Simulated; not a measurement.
**Forms of Zr2Cl: one energy to predict**

The calculation used DFT PBE, scalar-relativistic, plane waves, PAW. Settings: cutoff 420 eV, Γ-centred meshes spaced at most about 0.3 Å⁻¹, and about 0.25 Å⁻¹ or finer for metals (2π included), Gaussian smearing. No spin polarisation.

These are static total energies at zero pressure. Rows are sorted by volume; energies count from the lowest form computed. Coordination counts Cl atoms around Zr (those within 1.25 times the shortest such distance or 1.15 times the sum of covalent radii, 1.27 where that leaves under three; a plus sign parts nearer from farther groups; the shortest distance is added where it exceeds 1.18 times the sum of covalent radii; a slash parts the counts of unlike sites). The table shows 6 of 14 forms computed.

```csv
row,form,source,atoms,coordination,V (Å³/atom),gap on mesh (eV),ΔE (meV/atom)
1,"anti-2H molybdenite type, P6_3/mmc",invented,6,Zr 3,20.4,0,202
2,P6_3/mmc,invented,6,Zr 3,20.5,0,258
3,"anti-3R molybdenite type, R3m",invented,3,Zr 3,20.6,0,234
4,P-3m1,invented,3,Zr 3,21.5,0,?
5,R-3m,invented,6,Zr 3/3+3 from 4.7 Å,24.5,0,0
6,Pmma,invented,6,Zr 1,33.6,0,631
```

The cell of row 4:

```cif
data_structure
_symmetry_space_group_name_H-M 'P-3m1'
_symmetry_Int_Tables_number 164
_cell_length_a 4.9187
_cell_length_b 4.9187
_cell_length_c 3.0788
_cell_angle_alpha 90.000
_cell_angle_beta 90.000
_cell_angle_gamma 120.000
_cell_volume 64.51
loop_
_atom_site_label
_atom_site_type_symbol
_atom_site_symmetry_multiplicity
_atom_site_Wyckoff_symbol
_atom_site_fract_x
_atom_site_fract_y
_atom_site_fract_z
_atom_site_occupancy
Zr1 Zr 2 d 0.33333 0.66667 0.20723 1
Cl1 Cl 1 a 0.00000 0.00000 0.00000 1
```

**Question.** Estimate the missing energy, and say where the row ranks.

**Answer.** 0.84 eV/atom, which puts it above row 6, the highest in the table. Counting Cl atoms around Zr, row 4 has Zr 3 and the lowest form (row 5) has Zr 3/3+3 from 4.7 Å.

An observed structure of this formula, if there is one, may be missing.

Weakly bound directions are ill-defined at this level, which has no dispersion term (Pmma), and this can change margins and order among such cells. In R3m, P-3m1 an odd number of electrons in the primitive cell allows no gap without spin; a larger cell or a magnetic state could open one. A magnetic state wasn't ruled out in cells without spin, among them R3m, P-3m1. Cells relaxed within their symmetry can be saddle points. Some structure types and database cells were kept out of the candidates from the start, so a known form may be missing.
